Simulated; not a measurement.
All numbers below come from DFT PBE, scalar-relativistic, plane waves, PAW. All cells share a 420 eV cutoff and Γ-centred k meshes spaced at most about 0.3 Å⁻¹ (about 0.25 or finer for metals, 2π included). No spin polarisation in the final relaxations.

These are static total energies at zero pressure.

Two relaxed structures of InGa₃As₂:

A. Space group P4/mmm (No. 123), tetragonal, a = 5.047 Å, c = 8.030 Å. In has 2 As at 2.57 Å, 8 Ga at 4.74 Å, 4 In at 5.05 Å and 8 Ga at 5.37 Å; Ga on a site of symmetry mmm is surrounded by 2 Ga at 2.52 Å and 4 As at 2.91 Å; around Ga on a site of symmetry 4/mmm lie 4 Ga at 2.52 Å; around As lie 1 In at 2.57 Å, 1 As at 2.89 Å and 4 Ga at 2.91 Å.

B. Space group Cmmm (No. 65), orthorhombic, a = 5.683 Å, b = 9.663 Å, c = 4.843 Å. Around In lie 6 Ga at 3.24–3.26 Å, 8 As at 3.70 Å and 4 Ga at 3.73 Å; around Ga on a site of symmetry m2m lie 2 Ga at 2.90 Å, 4 As at 2.93 Å, 3 Ga at 3.18–3.29 Å and 3 In at 3.24–3.26 Å; around Ga on a site of symmetry mmm lie 4 As at 2.80 Å and 4 Ga at 2.90 Å; around As lie 6 Ga at 2.80–2.93 Å, 2 As at 2.84 Å and 4 In at 3.70 Å.

Question: Which form is favoured at zero pressure, and by what margin per atom?

Answer: B is lower, by 191 meV/atom. A has space group P4/mmm (No. 123), 34.1 Å³/atom and no gap on its mesh; B has space group Cmmm (No. 65), 22.2 Å³/atom and no gap. Counting As atoms around Ga and In (those within 1.25 times the shortest such distance or 1.15 times the sum of covalent radii, 1.27 where that leaves under three; the shortest distance is added where it exceeds 1.18 times the sum of covalent radii; a slash parts the counts of unlike sites), A has In 2, Ga 4 from 2.9 Å/8 from 3.9 Å and B has In 8 from 3.7 Å, Ga 4/4 from 2.9 Å. The denser one is the lower, and pressure would at first widen the difference. Even the lower one lies +0.14 eV/atom against the reference forms of the elements (uncorrected), so neither is stable at this level. Both come from invented guesses. A third cell relaxed alike, in P4/mmm, lies 29 meV/atom below the lower of the two.

Cells relaxed within their symmetry can be saddle points.

Cost: 3 of the runs behind this (PBE cell relaxation; inputs of 6 atoms) took 7.2 to 15 min of wall time each, on one thread of Intel Xeon at 2.5 GHz (Skylake/Cascade Lake). Launch command: `dft run input.yaml --threads 1 --pin off --max-ram 2560MiB --backend cpu --events-out ev --progress --plain --runs-dir out`. The hosts were shared, so the times are rough. The program was a development build.
